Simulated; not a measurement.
**RaS (CsCl type): how the settings move a single-point run**

Aim: see which settings change the result for RaS (CsCl type), by how much, and at what cost.

Computed with an electronic-structure code (reference: DFT LDA, scalar-relativistic, plane waves, PAW, unless a step's input says otherwise).

1 further run of the same task is left out (it didn't finish).

### 1 The system as given

It takes space group Pm-3m (No. 221, cubic). The conventional cell has a = 3.833 Å, b = 3.833 Å, c = 3.833 Å, α = 90.00°, β = 90.00°, γ = 90.00°. Ra (site symmetry m-3m) is surrounded by 8 S at 3.32 Å. Around S (site symmetry m-3m) lie 8 Ra at 3.32 Å.

As a file:

```xyz
2
Lattice="3.8331 0.0000 0.0000 0.0000 3.8331 0.0000 0.0000 0.0000 3.8331" Properties=species:S:1:pos:R:3 pbc="T T T"
Ra    0.0000    0.0000    0.0000
S     1.9166    1.9166    1.9166
```

### 2 Baseline

File input.yaml:

```yaml
crystal:
  lattice:
    - [3.8331065738, 0.0, 0.0]
    - [0.0, 3.8331065738, 0.0]
    - [0.0, 0.0, 3.8331065738]
  atoms:
    - { symbol: Ra, position: [0.0, 0.0, 0.0] }
    - { symbol: S, position: [0.5, 0.5, 0.5] }
basis:
  ecutwfc: 600
  ecutrho_ratio: 5
kpoints:
  mp_grid: { grid: [6, 6, 6] }
hamiltonian:
  xc: lda
scf:
  occupations: { method: gaussian, width: 0.05 }
output:
  forces: true
  stress: true
  eigenvalues: true
```

Started as:

```
$ dft run input.yaml --threads 4 --pin off --max-ram 4096MiB --backend cpu --events-out ev --progress --plain --runs-dir out
```

From the output:

```text
[...]
Basis set: ecut = 600 eV, 1863 PW (Γ)
[...]
k-points: 20 of 216
[...]
SCF iter   1: F=—  HF=-15881.046724 eV  |F-HF|=—  |Δ(HF+E_count)|=         —  Δρ=2.51e-2  dr2=5.63e-1  ethr=3.10e-3  ⟨swp⟩=7.8  Hψ=2191  notcnv=0
preconditioner: auto → Resta (q_TF=auto, 2.399 Å⁻¹)  ε∞=3.6  [insulator: Δε(μ)=1.077 eV  Ē_g=11.528 eV  σ=0.050 eV  W_gap=1.00  n_scr=18 (ndim 8)  ℏωp=18.5 eV  f_vac=0.000  D(μ)=0.00/eV (n_scr^D=0)  ε∞_Penn≈3.6]
SCF iter   2: F=—  HF=-15880.880999 eV  |F-HF|=—  |Δ(HF+E_count)|=   1.66e-1  Δρ=1.10e-2  dr2=8.98e-2  ethr=2.17e-3  ⟨swp⟩=3.1  Hψ=656  notcnv=0
[...]
SCF iter   6: F=—  HF=-15880.852100 eV  |F-HF|=—  |Δ(HF+E_count)|=   1.83e-7  Δρ=1.06e-5  dr2=3.47e-8  ethr=3.85e-10  ⟨swp⟩=6.0  Hψ=2270  notcnv=0
SCF iter   7: F=-15880.852100 eV  HF=-15880.852100 eV  |F-HF|=2.36e-10  |Δ(HF+E_count)|=   1.11e-8  Δρ=1.16e-6  dr2=6.54e-10  ethr=1.33e-10  ⟨swp⟩=2.6  Hψ=1228  notcnv=0
[...]
SCF converged after 7 iterations
Free energy (F): -15880.852100 eV
[...]
E sigma→0 (E₀):  -15880.852100 eV
Fermi energy:    11.222490 eV
[...]
  P = ⅓ Tr σ = -0.0042 GPa (-0.042 kbar)
[...]
```

Run time: 1.3 s. Hardware: 4 threads of an x86-64 CPU, shared host; peak memory 0.47 GiB.

### 3 Variant: mixing.algorithm msr1, mixing.beta 0.1, mixing.ndim 8

Changes to input.yaml since step 2:

```diff
@@ -17,2 +17,3 @@
   occupations: { method: gaussian, width: 0.05 }
+  mixing: { algorithm: msr1, beta: 0.1, ndim: 8 }
 output:
@@ -20,2 +21 @@
   stress: true
-  eigenvalues: true
```

Started as:

```
$ dft run input.yaml --threads 4 --pin off --max-ram 4096MiB --backend cpu --events-out ev --progress --plain --runs-dir out
```

Standard output, cut to the lines that bear on the results:

```text
Warning: RAYON_NUM_THREADS=4 ignored (pool sized by the plan → 4); use --threads N
[...]
Pseudopotentials: kind: paw
Pseudopotential: Ra, paw, valence charge 20, recommended cutoff 540 eV (normal), Ra.paw
Pseudopotential: S, paw, valence charge 6, recommended cutoff 420 eV (normal), S.paw
Functional definition: SPW92
[...]
Crystal: 2 atoms, lattice volume = 56.319 Å³
Basis set: ecut = 600 eV, 1863 PW (Γ)
Bands: 17, of which v1, the nominal top of the filled ones, is band 13 counted from 1 (12 counted from 0)
Symmetry: 48 space group operations
Space group: Pm-3m (ITA 221), of the structure as read, at distance tolerance 3.8e-5 Å
k-points: 20 of 216
[...]
SCF iter   1: F=—  HF=-15881.046724 eV  |F-HF|=—  |Δ(HF+E_count)|=         —  Δρ=2.51e-2  dr2=5.63e-1  ethr=3.10e-3  ⟨swp⟩=7.8  Hψ=2191  notcnv=0
[...]
SCF iter   7: F=-15880.852100 eV  HF=-15880.852100 eV  |F-HF|=2.89e-9  |Δ(HF+E_count)|=   3.19e-8  Δρ=5.57e-6  dr2=9.83e-9  ethr=3.85e-10  ⟨swp⟩=5.1  Hψ=1356  notcnv=0
[...]
SCF converged after 7 iterations
Free energy (F): -15880.852100 eV
[...]
E sigma→0 (E₀):  -15880.852100 eV
Fermi energy:    11.222496 eV
[...]
--- Forces (eV/Å), atoms counted from 1 ---
  atom   1  Ra     0.00000000    -0.00000000     0.00000000
  atom   2  S      0.00000000     0.00000000     0.00000000
[...]
--- Stress (GPa, compression-positive) ---
       -0.004194       0.000000       0.000000
       -0.000000      -0.004194      -0.000000
        0.000000       0.000000      -0.004194
  P = ⅓ Tr σ = -0.0042 GPa (-0.042 kbar)
```

Wall time 1.5 s (4 threads of an x86-64 CPU, shared host); peak memory 0.48 GiB.

Energy and cycle count are those of the reference, so the change (mixing) left the result and the number of cycles as they were.

### 4 Changed: symmetry.detect false, mp_grid.shift [0.5, 0.5, 0.5]

Changes to input.yaml since step 2:

```diff
@@ -8,2 +8,3 @@
     - { symbol: S, position: [0.5, 0.5, 0.5] }
+  symmetry: { detect: false }
 basis:
@@ -12,3 +13,3 @@
 kpoints:
-  mp_grid: { grid: [6, 6, 6] }
+  mp_grid: { grid: [6, 6, 6], shift: [0.5, 0.5, 0.5] }
 hamiltonian:
@@ -20,2 +21 @@
   stress: true
-  eigenvalues: true
```

Started as:

```
$ dft run input.yaml --threads 4 --pin off --max-ram 4096MiB --backend cpu --events-out ev --progress --plain --runs-dir out
```

Standard output, cut to the lines that bear on the results:

```text
Warning: RAYON_NUM_THREADS=4 ignored (pool sized by the plan → 4); use --threads N
[...]
Pseudopotentials: kind: paw
Pseudopotential: Ra, paw, valence charge 20, recommended cutoff 540 eV (normal), Ra.paw
Pseudopotential: S, paw, valence charge 6, recommended cutoff 420 eV (normal), S.paw
Functional definition: SPW92
[...]
Crystal: 2 atoms, lattice volume = 56.319 Å³
Basis set: ecut = 600 eV, 1863 PW (Γ)
Bands: 17, of which v1, the nominal top of the filled ones, is band 13 counted from 1 (12 counted from 0)
Symmetry: 1 space group operations
k-points: 108 of 216 (time reversal used)
[...]
SCF iter   1: F=—  HF=-15881.052243 eV  |F-HF|=—  |Δ(HF+E_count)|=         —  Δρ=2.52e-2  dr2=5.73e-1  ethr=3.10e-3  ⟨swp⟩=7.8  Hψ=11872  notcnv=0
[...]
SCF iter   7: F=-15880.855038 eV  HF=-15880.855038 eV  |F-HF|=1.98e-10  |Δ(HF+E_count)|=   1.04e-8  Δρ=1.13e-6  dr2=6.14e-10  ethr=1.41e-10  ⟨swp⟩=2.8  Hψ=6847  notcnv=0
[...]
SCF converged after 7 iterations
Free energy (F): -15880.855038 eV
[...]
E sigma→0 (E₀):  -15880.855038 eV
Fermi energy:    11.369275 eV
[...]
--- Forces (eV/Å), atoms counted from 1 ---
  atom   1  Ra     0.00000013    -0.00000003     0.00000000
  atom   2  S     -0.00000002    -0.00000000    -0.00000000
[...]
--- Stress (GPa, compression-positive) ---
       -0.021386      -0.000000      -0.000000
       -0.000000      -0.021386       0.000000
       -0.000000       0.000000      -0.021386
  P = ⅓ Tr σ = -0.0214 GPa (-0.214 kbar)
```

It took 7.2 s on 4 threads of an x86-64 CPU, shared host; peak memory 0.62 GiB.

Changing the use of symmetry and k-point mesh moves the energy by -1.5 meV/atom, and the gap on the mesh goes from 1.55 to 2.30 eV. The energy is not variational in the mesh, so the sign tells nothing. Of the settings changed, the mesh is the one that moves energies this far. A gap read on a mesh depends on which points the mesh holds, and a coarse mesh shifts the density too. Cost: 7.2 s against 1.3 s.

### 5 Variant: xc_grid 3

Changes to input.yaml since step 2:

```diff
@@ -11,2 +11,3 @@
   ecutrho_ratio: 5
+  xc_grid: 3
 kpoints:
@@ -20,2 +21 @@
   stress: true
-  eigenvalues: true
```

Started as:

```
$ dft run input.yaml --threads 4 --pin off --max-ram 4096MiB --backend cpu --events-out ev --progress --plain --runs-dir out
```

Standard output, cut to the lines that bear on the results:

```text
Warning: RAYON_NUM_THREADS=4 ignored (pool sized by the plan → 4); use --threads N
[...]
Pseudopotentials: kind: paw
Pseudopotential: Ra, paw, valence charge 20, recommended cutoff 540 eV (normal), Ra.paw
Pseudopotential: S, paw, valence charge 6, recommended cutoff 420 eV (normal), S.paw
Functional definition: SPW92
[...]
Crystal: 2 atoms, lattice volume = 56.319 Å³
Basis set: ecut = 600 eV, 1863 PW (Γ), exchange–correlation on 108×108×108 points (27 copies of the dense FFT grid, shifted against one another)
Bands: 17, of which v1, the nominal top of the filled ones, is band 13 counted from 1 (12 counted from 0)
Symmetry: 48 space group operations
Space group: Pm-3m (ITA 221), of the structure as read, at distance tolerance 3.8e-5 Å
k-points: 20 of 216
[...]
SCF iter   1: F=—  HF=-15881.046724 eV  |F-HF|=—  |Δ(HF+E_count)|=         —  Δρ=2.51e-2  dr2=5.63e-1  ethr=3.10e-3  ⟨swp⟩=7.8  Hψ=2191  notcnv=0
[...]
SCF iter   7: F=-15880.852101 eV  HF=-15880.852101 eV  |F-HF|=2.36e-10  |Δ(HF+E_count)|=   1.11e-8  Δρ=1.16e-6  dr2=6.54e-10  ethr=1.33e-10  ⟨swp⟩=2.5  Hψ=1220  notcnv=0
[...]
SCF converged after 7 iterations
Free energy (F): -15880.852101 eV
[...]
E sigma→0 (E₀):  -15880.852101 eV
Fermi energy:    11.222490 eV
[...]
--- Forces (eV/Å), atoms counted from 1 ---
  atom   1  Ra    -0.00000000     0.00000000     0.00000000
  atom   2  S      0.00000000     0.00000000     0.00000000
[...]
--- Stress (GPa, compression-positive) ---
       -0.004197       0.000000       0.000000
       -0.000000      -0.004197       0.000000
        0.000000       0.000000      -0.004197
  P = ⅓ Tr σ = -0.0042 GPa (-0.042 kbar)
```

Run time: 1.7 s. Hardware: 4 threads of an x86-64 CPU, shared host; peak memory 0.47 GiB.

Changing the numerical grids leaves the energy as it was (0.0 meV/atom).

### 6 Changed: basis.precision f64, eigensolver.kind davidson, mixing.algorithm anderson, mixing.beta 0.9, mixing.ndim 2, n_extra_bands 16

Changes to input.yaml since step 2:

```diff
@@ -11,2 +11,3 @@
   ecutrho_ratio: 5
+  precision: f64
 kpoints:
@@ -17,2 +18,5 @@
   occupations: { method: gaussian, width: 0.05 }
+  eigensolver: { kind: davidson }
+  mixing: { algorithm: anderson, beta: 0.9, ndim: 2 }
+  n_extra_bands: 16
 output:
@@ -20,2 +24 @@
   stress: true
-  eigenvalues: true
```

Started as:

```
$ dft run input.yaml --threads 4 --pin off --max-ram 4096MiB --backend cpu --events-out ev --progress --plain --runs-dir out
```

Standard output, cut to the lines that bear on the results:

```text
Warning: RAYON_NUM_THREADS=4 ignored (pool sized by the plan → 4); use --threads N
scf.n_extra_bands = 16 over 13 filled bands (N_el = 26.0): the run solves 29 bands
[...]
Pseudopotentials: kind: paw
Pseudopotential: Ra, paw, valence charge 20, recommended cutoff 540 eV (normal), Ra.paw
Pseudopotential: S, paw, valence charge 6, recommended cutoff 420 eV (normal), S.paw
Functional definition: SPW92
[...]
Crystal: 2 atoms, lattice volume = 56.319 Å³
Basis set: ecut = 600 eV, 1863 PW (Γ)
Bands: 29, of which v1, the nominal top of the filled ones, is band 13 counted from 1 (12 counted from 0)
Symmetry: 48 space group operations
Space group: Pm-3m (ITA 221), of the structure as read, at distance tolerance 3.8e-5 Å
k-points: 20 of 216
[...]
SCF iter   1: F=—  HF=-15881.042579 eV  |F-HF|=—  |Δ(HF+E_count)|=         —  Δρ=2.51e-2  dr2=5.66e-1  ethr=1.00e-1  ⟨swp⟩=6.3  Hψ=2340  notcnv=0
[...]
SCF iter   8: F=-15880.852100 eV  HF=-15880.852100 eV  |F-HF|=3.07e-9  |Δ(HF+E_count)|=   8.23e-8  Δρ=8.94e-6  dr2=5.42e-8  ethr=1.84e-9  ⟨swp⟩=3.0  Hψ=886  notcnv=0
[...]
SCF converged after 8 iterations
Stability not checked: this state was not tested for a lower state beside it, because the mixer in use, unlike msr1, does not test its closes by its own steps (another_mixer; see scf.mixing.algorithm and scf.lower_state_search)
Free energy (F): -15880.852100 eV
[...]
E sigma→0 (E₀):  -15880.852100 eV
Fermi energy:    11.222394 eV
[...]
--- Forces (eV/Å), atoms counted from 1 ---
  atom   1  Ra     0.00000000    -0.00000000     0.00000000
  atom   2  S      0.00000000    -0.00000000    -0.00000000
[...]
--- Stress (GPa, compression-positive) ---
       -0.004324       0.000000       0.000000
       -0.000000      -0.004324      -0.000000
        0.000000       0.000000      -0.004324
  P = ⅓ Tr σ = -0.0043 GPa (-0.043 kbar)
```

Wall time 1.9 s (4 threads of an x86-64 CPU, shared host); peak memory 0.45 GiB.

Same state: the changed arithmetic precision, solver, mixing and band count leaves the energy within 0.5 meV/atom. Cost: 8 SCF cycles against 7, 1.9 s against 1.3 s.

### 7 All runs together

| run | ending | energy change | pressure (GPa) | gap (eV) | force (eV/Å) | cycles | time |
| --- | --- | --- | --- | --- | --- | --- | --- |
| reference | converged | 0 | 0.0 | 1.55 | 0.00 | 7 | 1.3 s |
| 1: mixing.algorithm msr1, mixing.beta 0.1, mixing.ndim 8 | converged | 0.0 meV/atom | 0.0 | 1.55 | 0.00 | 7 | 1.5 s |
| 2: symmetry.detect false, mp_grid.shift [0.5, 0.5, 0.5] | converged | -1.5 meV/atom | 0.0 | 2.30 | 0.00 | 7 | 7.2 s |
| 3: xc_grid 3 | converged | 0.0 meV/atom | 0.0 | 1.55 | 0.00 | 7 | 1.7 s |
| 4: basis.precision f64, eigensolver.kind davidson, mixing.algorithm anderson, mixing.beta 0.9, mixing.ndim 2, n_extra_bands 16 | converged | 0.0 meV/atom | 0.0 | 1.55 | 0.00 | 8 | 1.9 s |

Residual by cycle in the longest SCF loop of each run; runs are numbered as in the table. The quantity is the density residual dr2, in eV.

```
cycle  reference    run 1    run 2    run 3    run 4
    1      0.563    0.563    0.573    0.563    0.566
    2     0.0898    0.432   0.0894   0.0898     0.14
    3    0.00619   0.0133  0.00648  0.00619  0.00373
    4     1.1e-4  0.00134   1.2e-4   1.1e-4   2.7e-4
    5     2.7e-6   3.4e-5   2.9e-6   2.7e-6   2.5e-5
    6     3.5e-8   3.8e-7   3.7e-8   3.5e-8   6.2e-6
    7    6.5e-10   9.8e-9  6.1e-10  6.5e-10   4.8e-7
    8          -        -        -        -   5.4e-8
```

What this shows: Of the converged runs whose energies compare with the reference's, «symmetry.detect false, mp_grid.shift [0.5, 0.5, 0.5]» moves the energy most (-1.5 meV/atom). The gap spans 1.55 to 2.30 eV over the reference and the converged variants (gaps read on unlike meshes, which can miss the band edges). Of the variants the dearest is «symmetry.detect false, mp_grid.shift [0.5, 0.5, 0.5]» (7.2 s), the cheapest «mixing.algorithm msr1, mixing.beta 0.1, mixing.ndim 8» (1.5 s), on a shared host. The gap of the reference lacks spin-orbit coupling, though the cell holds Ra.

The gaps are Kohn-Sham values of a semilocal functional, not quasiparticle or optical gaps. Such gaps usually fall short of the measured ones.
